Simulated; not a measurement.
**Electric field gradients in WO₃ under strain**

The cell is a measured structure from the Crystallography Open Database (COD), relaxed with PBE at fixed cell and then changed (z compressed by 3 %, ions relaxed).

```yaml
crystal:
  lattice:
    - [7.29800, 0.00000, 0.00000]
    - [-3.64900, 6.32025, 0.00000]
    - [0.00000, 0.00000, 3.78203]
  atoms:
    - { symbol: W, position: [0.50000, 0.00000, 0.00000] }
    - { symbol: W, position: [0.50000, 0.50000, 0.00000] }
    - { symbol: W, position: [0.00000, 0.50000, 0.00000] }
    - { symbol: O, position: [0.50000, 0.00000, 0.50000] }
    - { symbol: O, position: [0.50000, 0.50000, 0.50000] }
    - { symbol: O, position: [0.00000, 0.50000, 0.50000] }
    - { symbol: O, position: [0.21126, 0.42252, 0.00000] }
    - { symbol: O, position: [0.78874, 0.21126, 0.00000] }
    - { symbol: O, position: [0.57748, 0.78874, 0.00000] }
    - { symbol: O, position: [0.78874, 0.57748, 0.00000] }
    - { symbol: O, position: [0.21126, 0.78874, 0.00000] }
    - { symbol: O, position: [0.42252, 0.21126, 0.00000] }
```

Atoms are numbered from 1 in the order listed; like atoms form one site, named after its first atom.

The numbers come from a DFT calculation (PBE, plane waves and PAW, scalar-relativistic, 420 eV cutoff, Γ-centred 5×5×8 k-points, Fermi–Dirac smearing 0.02 eV).

C_Q = eQV_zz/h, which is 24.18 MHz for Q = 1 b and V_zz = 10²¹ V/m²; η = (V_xx − V_yy)/V_zz. Directions are in the Cartesian axes of the cell vectors above, for the atom listed; none is given where the gradient is under 0.02 or η is above 0.95.

Question: Which values are expected at the nuclei?

Answer: 

```tsv
site	first atom	first shell	V_zz (10²¹ V/m²)	η	direction of V_zz (x, y, z)
W	1	6 O at 1.89 Å	-4.80	0.52	0.00 1.00 0.00
O4	4	2 W at 1.89 Å, angle 180°	2.83	0.06	0.00 0.00 1.00
O7	7	2 W at 1.89 Å, angle 150°	2.17	0.46	1.00 0.00 0.00
```

At O4 V_zz points along the line of its two bonds (within 1°). At O7 V_zz runs parallel to the line that joins its two neighbours (within 1°).

Without spin–orbit coupling the gradients at and beside W can be off by some per cent, at some sites by more. At this changed cell the PBE pressure is 10 GPa.

The relaxation (2 steps) took 8.9 s of wall time (33 s of CPU time) and 0.68 GiB at its peak, on 4 threads of Arm Neoverse V2 (aarch64; 8 cores open to the job, memory cap 8.0 GiB, no GPU), a shared host with a load of 0.5 a core.
